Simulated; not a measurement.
A crystal relaxed with r2SCAN has space group Fm-3m (No. 225) and a = 7.769 Å.

```tsv
atom	site	x	y	z
Xx	4a	0.0000	0.0000	0.0000
Rb	8c	0.2500	0.7500	0.7500
```

r2SCAN gives an indirect gap of 2.36 eV, from X to Γ; the least direct gap is 2.73 eV at Γ. The HSE06 gap is indirect, 2.92 eV (X to Γ), below the direct gap of 3.30 eV at Γ. Meshes: r2SCAN 6×6×6, HSE06 4×4×4. r2SCAN's ε∞ is 3.0 in all directions.

Question: Which element is Xx?
A. S
B. O
C. Te
D. Se

Answer: A. Xx is S: Rb2S (antifluorite). S has 8 Rb at 3.36 Å; Rb has 4 S at 3.36 Å.

No spin polarisation and no zero-point or thermal motion.

The meshes of the hybrids are coarse, so their gaps aren't converged to the digits shown.

Run times: 8 timed runs behind this (inputs of 3 atoms) took 1.6 s to 1.8 min of wall time each (median 10 s), on 2 threads of Intel Xeon Platinum 8375C (Ice Lake). The hosts were shared with other jobs. The program was a development build.
